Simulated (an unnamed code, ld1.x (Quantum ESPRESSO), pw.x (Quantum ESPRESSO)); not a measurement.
## From atom to crystal: TM potential for zirconium

```
Element                 : Zr (Z = 40)
Generator               : ld1.x (Quantum ESPRESSO) 7.5
Type                    : norm-conserving Troullier–Martins (Kleinman–Bylander form)
Functional              : LDA (PW92)
Relativity              : scalar-relativistic
Frozen core             : [Kr]
Valence charge          : 4
Reference configuration : 4d2 5s2 5p0
Partial waves           : 5p (bound, empty): rc 3.80 bohr; 4d (bound): rc 2.50 bohr; 5s (bound): rc 2.80 bohr
Local potential         : the s channel
Core correction         : none
```

Atomic tests: cutoffs needed: 25 Ry and 30 Ry (the cutoffs (Ry, on a coarse ladder) from which the occupation-weighted sum of valence levels, in a spherical-Bessel basis at the reference potential, stays within 10 and 1 mRy of its value at 400 Ry); ghost test: no extra level below or beside the all-electron valence levels (p, d, s, f tested) (spherical-Bessel basis up to 400 Ry, 20 bohr box); largest excitation error: +278 meV (all-electron minus pseudo) for 4d1 5s0 5p0, out of 7 test configurations.

Crystal test: diamond Zr in pw.x 7.5, no spin, 8³ k-points, Fermi–Dirac smearing 0.01 Ry, cutoffs 40/160 Ry. The reference is all-electron LAPW (unnamed code) with the same functional, mesh and smearing; V0 and B0 come from Birch–Murnaghan fits to the pressures at five volumes. Errors are pseudo minus all-electron; Δ is the rms difference of the E(V) curves that follow from these fits, minima aligned, over ±6 % about the mean V0. Mesh and smearing are coarse, so the numbers serve the comparison and aren't converged zero-temperature values; the lattice is a test structure that the element need not adopt.

```csv
V (Å³/atom),P all-electron (GPa),P pseudo (GPa)
26.466,2.16,1.99
27.163,1.01,1.09
27.859,-0.00,0.24
28.555,-0.93,-0.56
29.252,-1.79,-1.29
```

All-electron: a0 = 6.063 Å (V0 = 27.86 Å³/atom), B0 = 39.1 GPa.

Pseudopotential: mean pressure error (GPa): +0.20; a0 (Å): 6.078; a0 error (%): +0.25; B0 error (%): -17.2; Δ (meV/atom): 1.7. The largest radius (3.80 bohr) exceeds half the bond length (2.48 bohr), so the spheres overlap, which is one possible source of error among others. This is a poor potential for the solid.

Problem. At the middle volume, how do free energy and pressure move when the wave cutoff is lowered (ecutrho kept at four times it)?

Solution.

```tsv
cutoff (Ry)	shift of F (meV/atom)	shift of P (GPa)
18	+924.7	-18.57
24	+99.9	-3.81
32	+0.9	-0.06
```

The run at the middle volume (29 k-points, 14 iterations) took about 11 s on one core of a shared host (Neoverse-V2, 96 threads, 742 GiB, load 63).
